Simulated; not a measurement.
The elements of this relaxed trial crystal are hidden behind letters.

```
lattice vectors (Å)
   2.7667    0.0000    0.0000
   0.0000    2.7667    0.0000
   0.0000    0.0000    7.5994
fractional positions
X 0.5000 0.5000 0.0000
Z 0.0000 0.0000 0.7705
Z 0.0000 0.0000 0.2295
Z 0.5000 0.5000 0.5000
```

Method: DFT PBE, scalar-relativistic, plane waves, PAW. Settings of the last relaxation (4-atom cell): 420 eV, 16×16×6 k points, Gaussian smearing of 0.10 eV, collinear spin.

* Space group: P4/mmm (No. 123)
* Conventional cell: a = 2.767 Å, c = 7.599 Å
* Volume per atom: 14.54 Å³
* Density: 18.38 g/cm³
* Formation energy: −0.05 eV/atom
* Gap on the 16×16×6 mesh of the 4-atom cell: 0 eV (a metal)
* Net moment per atom: 0.43 μB

Energies are uncorrected and count from the elements' standard states at the same level.

Question: X is a d-block element of period 4 and Z is a d-block element of period 6. Which elements are they?

Answer: X = Ni, Z = Pt, so the formula is NiPt3. Density times volume gives a mean mass of 18.38 × 14.54/1.6605 = 160.9 u per atom, and this set has 161.0 u. Around Ni lie 8 Pt at 2.62 Å and 4 Ni at 2.77 Å; Pt on a site of symmetry 4mm is surrounded by 4 Ni at 2.62 Å and 8 Pt at 2.77–2.84 Å; around Pt on a site of symmetry 4/mmm lie 12 Pt at 2.77–2.84 Å. Other sets within the hints have nearly the same mass, so mass alone doesn't settle it; this one was computed.

Spin–orbit coupling, which can matter for Pt, is left out. Another magnetic order may lie lower. Symmetry constrained the relaxation, so the result can be a saddle point.

Wall-clock times with 4 atoms in the input, where recorded: PBE single point, 5.7 s; PBE cell relaxation (2 runs), 26 s to 3.4 min each. They ran on one thread of Intel Xeon 6975P-C (Granite Rapids). Launch command: `dft run input.yaml --threads 1 --pin off --max-ram 2560MiB --backend cpu --events-out ev --progress --plain --runs-dir out`. Each time covers all that its run computed. The hosts were shared, and the program was a development build.
